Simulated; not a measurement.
# Charge transition levels of B started in the widest void in zincblende BN

Supercell of 65 atoms (a = 7.212 Å, b = 7.212 Å, c = 7.212 Å, α = 90.00°, β = 90.00°, γ = 90.00°), the single k point (¼, ¼, ¼) without its symmetry partners, the program with PAW and plane waves, without spin–orbit coupling. Each charge state was relaxed with PBEsol; other functionals are single points on PBEsol atoms; where several starts ran, each row takes the lowest. The valence top and gap of the host come from its small cell on a dense mesh, with the band extrema sought between the mesh points, lined up by the mean potential. Energies hold the monopole and alignment terms (assumed dielectric constant 7.1) and put the Fermi level at the host's valence top.

PBEsol (host gap 4.30 eV):

```tsv
charge	energy less that of q = +3 (eV)	moment (μB)	nearest atoms to the placed atom or the middle of the vacant sites (Å)
+3	0.000	0 (no spin)	N 1.52, N 1.52, N 1.52, N 1.53
+2	2.094	1.0	N 1.49, N 1.49, N 1.49, B 1.71
+1	4.185	0 (no spin)	N 1.53, N 1.53, N 1.53, B 1.70
0	7.048	1.0	N 1.42, N 1.56, B 1.59, B 1.61
−1	10.611	0 (no spin)	N 1.36, B 1.44, B 1.67, B 1.80
```

(1) Where do the PBEsol transition levels lie? A level (q/q′) is [E(q′) − E(q)]/(q − q′).

HSE06 (host gap 5.80 eV):

```tsv
charge	energy less that of q = +3 (eV)	moment (μB)	nearest atoms to the placed atom or the middle of the vacant sites (Å)
+3	0.000	0 (no spin)	N 1.52, N 1.52, N 1.52, N 1.53
+2	3.053	1.0	N 1.49, N 1.49, N 1.49, B 1.71
+1	6.034	0 (no spin)	N 1.53, N 1.53, N 1.53, B 1.70
0	9.773	1.0	N 1.42, N 1.56, B 1.59, B 1.61
−1	14.158	0 (no spin)	N 1.36, B 1.44, B 1.67, B 1.80
```

(2) Where do the HSE06 transition levels lie? A level (q/q′) is [E(q′) − E(q)]/(q − q′).

(3) By HSE06 the formation energies against the elements at the valence top are 2.94 eV (q = +3), 6.00 eV (q = +2), 8.98 eV (q = +1), 12.72 eV (q = 0), 17.11 eV (q = −1). Which of these states is stable with the Fermi level 4.35 eV above the valence top?

Each state relaxed from few starts and may have missed a lower structure; the structure can change with the charge, also beyond the atoms listed.

Answers

(1) Among the charges computed, from the valence top: (+3/+1) at 2.09 eV; (+1/0) at 2.86 eV; (0/−1) at 3.56 eV. The state +2 is never the lowest among those computed.

(2) Among the charges computed, from the valence top: (+3/+1) at 3.02 eV; (+1/0) at 3.74 eV; (0/−1) at 4.38 eV. The state +2 is never the lowest among those computed.

(3) E(q) + q·E_F gives 15.99 eV (q = +3), 14.70 eV (q = +2), 13.33 eV (q = +1), 12.72 eV (q = 0), 12.76 eV (q = −1), so q = 0.

Interstitial boron is amphoteric here, with deep levels: it gives up electrons when the Fermi level is low, and so would compensate acceptors, but it can also take one up in the upper part of the gap. In the +3 state, boron has an empty valence shell and sits among four nitrogen atoms at nearly equal distances, as expected for a small, hard cation beside electronegative anions. The first two electrons probably enter a boron–boron bonding orbital, since a boron neighbour appears at 1.71 Å and remains at 1.70 Å in the +1 state. Bonding and relaxation then roughly cancel the repulsion within the pair. The missing +2 window is therefore marginal, especially in PBEsol, and is no firm evidence of negative-U behaviour. Further electrons come with much shorter contacts, down to N at 1.36 Å and B at 1.44 Å, which suggests multiple bonding in a strained, rebuilt core rather than simple filling of a fixed level. At the Fermi level chosen in the third question, the neutral and negative states are practically degenerate, so the preference for neutrality is not robust.

Wall times, where recorded: PBEsol single point (2 runs, 2 to 12 atoms), 0.5 to 3.6 s each on 7 to 8 threads, plus one NVIDIA GB300 GPU for one of the runs; PBEsol relaxation (5 runs, 65 atoms), 31 to 86 s each on 7 threads; HSE06 single point (7 runs, 2 to 65 atoms), 47 s to 12 min each on 7 to 8 threads, plus one NVIDIA GB300 GPU for one of the runs. They ran on 7 to 8 threads of Arm Neoverse V2 (where recorded), plus one NVIDIA GB300 GPU for 2 of the runs. Launch command of the longest: `dft run in.yaml --threads 8 --pin off --max-ram 118750MiB --runs-dir r --events-out ev --progress --plain --backend cuda --devices 0,`. The times give a sense of scale, and aren't a controlled comparison. Some machines were shared with other jobs. The program was a development build.
